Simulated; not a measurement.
This guess for AlB2N3 is about to be relaxed.

```cif
data_structure
_symmetry_space_group_name_H-M 'P-6m2'
_symmetry_Int_Tables_number 187
_cell_length_a 2.5292
_cell_length_b 2.5292
_cell_length_c 22.3514
_cell_angle_alpha 90.000
_cell_angle_beta 90.000
_cell_angle_gamma 120.000
_cell_volume 123.82
loop_
_atom_site_label
_atom_site_type_symbol
_atom_site_symmetry_multiplicity
_atom_site_Wyckoff_symbol
_atom_site_fract_x
_atom_site_fract_y
_atom_site_fract_z
_atom_site_occupancy
Al1 Al 2 i 0.66667 0.33333 0.83333 1
B1 B 1 f 0.66667 0.33333 0.50000 1
B2 B 2 h 0.33333 0.66667 0.66667 1
B3 B 1 c 0.33333 0.66667 0.00000 1
N1 N 2 g 0.00000 0.00000 0.83333 1
N2 N 1 b 0.00000 0.00000 0.50000 1
N3 N 2 g 0.00000 0.00000 0.66667 1
N4 N 1 a 0.00000 0.00000 0.00000 1
```

Method: DFT PBE, scalar-relativistic, plane waves, PAW. Cutoff 420 eV, Gaussian smearing, Γ-centred meshes. Cell and atoms relax first on a coarse mesh and then on a finer one. In between, the cell is made exact in the group found at 0.06 Å. In metals the finer mesh still leaves noise of several meV/atom or more. The steps can't lower the symmetry of their start. No spin polarisation.

A guess keeps its type if space group and coordination stay and the shape of the cell changes little (axis ratios within about 15 %, angles within 6°); the volume may change.

Q: Will the relaxed cell still be of the starting type?

A: It keeps its type. The symmetry stays P-6m2 (No. 187). The volume per atom grows by 38.6 %, from 10.3 to 14.3 Å³. The shortest distance goes from 1.46 Å (Al–N and B–N) to 1.57 Å (B–N). The ratio c/a of the conventional cell changes by a factor of 1.12. Counting neighbours within 15 % of an atom's shortest distance, the start has Al 3, B 3, N 3 and the end Al 3, B 3, N 3.

Energies over the elements count from the elements' standard structures at the same level (N₂ as a molecule), with no fitted energy shifts.

Q: At what energy does it end?

A: −0.48 eV/atom.

The last run used an 18×18×2 mesh (in the run's order of axes) for its 12-atom cell and Gaussian smearing of 0.10 eV. Weakly bound directions are ill-defined at this level, which has no dispersion term. Symmetry constrained the relaxation, so the result can be a saddle point. Another cell of AlB2N3 relaxed alike, in P-1, lies 0.58 eV/atom lower, so this cell isn't the stable form at this level.

Wall-clock times with 12 atoms in the input, where recorded: PBE single point, 3.4 s; PBE cell relaxation (4 runs), 1.7 to 13 min each. They ran on one thread of Arm Neoverse V1. Launch command: `dft run input.yaml --threads 1 --pin off --max-ram 2560MiB --backend cpu --events-out ev --progress --plain --runs-dir out`. The times give a sense of scale, and aren't a controlled comparison. The hosts were shared, and the program was a development build.
